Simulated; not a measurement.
BiTe (WC-type structure)

The computed numbers are results of PBE, scalar-relativistic (no spin polarisation) in a plane-wave PAW code at 420 eV, Γ-centred 10×10×8 mesh, 0.05 eV Gaussian smearing. The datasets are the program's generated set soft_2.

```xyz
2
Lattice="4.1498 0.0000 0.0000 -2.0749 3.5938 0.0000 0.0000 0.0000 4.4405" Properties=species:S:1:pos:R:3 pbc="T T T"
Bi    0.0000    0.0000    0.0000
Te    2.0749    1.1979    2.2203
```

This is a trial structure; measured cells of the compound in the Crystallography Open Database are in space groups P-3m1, Fm-3m (rock salt).

The geometry was relaxed with PBE and stays fixed; the gap of the first row includes a band path, the others are on their meshes. A negative pressure means that the level wants a smaller cell.

| level | k-mesh | gap (eV) | P (GPa) | rough cost (core-min) |
| --- | --- | --- | --- | --- |
| PBE | 10×10×8 | metal | 0.0 | – |

(1) One more run on this cell gave a gap of zero (metallic), a pressure of -3.6 GPa. Which level was it?
A. LDA (10×10×8)
B. r²SCAN (10×10×8, 500 eV)
C. PBEsol (10×10×8)
D. PBE with spin–orbit coupling (10×10×8)

(2) One more run on this cell gave a gap of zero (metallic), a pressure of -0.6 GPa. Which level was it?
A. LDA (10×10×8)
B. PBEsol (10×10×8)
C. PBE with spin–orbit coupling (10×10×8)
D. r²SCAN (10×10×8, 500 eV)

Answers:

(1) A.

(2) D.

The levels offered and not asked for:
```csv
level,k-mesh,gap (eV),P (GPa),rough cost (core-min)
PBEsol,10×10×8,metal,-2.5,0.21
PBE with spin–orbit coupling,10×10×8,metal,1.2,1.2
```

**Reading the ladder.**

To first order a pressure P at this geometry moves the equilibrium volume by ΔV/V ≈ P/B0, with B0 = 43 GPa from PBE's equation of state: PBE with spin–orbit coupling 1.25/42.6 = +2.9 %, about 34.1 Å³/atom; r²SCAN −0.64/42.6 = −1.5 %, about 32.6 Å³/atom; PBEsol −2.54/42.6 = −6.0 %, about 31.1 Å³/atom; LDA −3.64/42.6 = −8.5 %, about 30.3 Å³/atom (from 33.11). These are estimates, not relaxations, and those over 6 % overshoot where the cell shrinks, since it stiffens.

The pressures rise from LDA over PBEsol to PBE. The gradient terms favour an uneven density and so weaken the binding; PBEsol's are smaller than PBE's, and LDA has none.

The cell is a metal with an odd number of electrons, and spin polarisation wasn't tried.

Pressures are a third of the stress tensor's trace; costs are rough, on shared cores (Arm Neoverse V1).
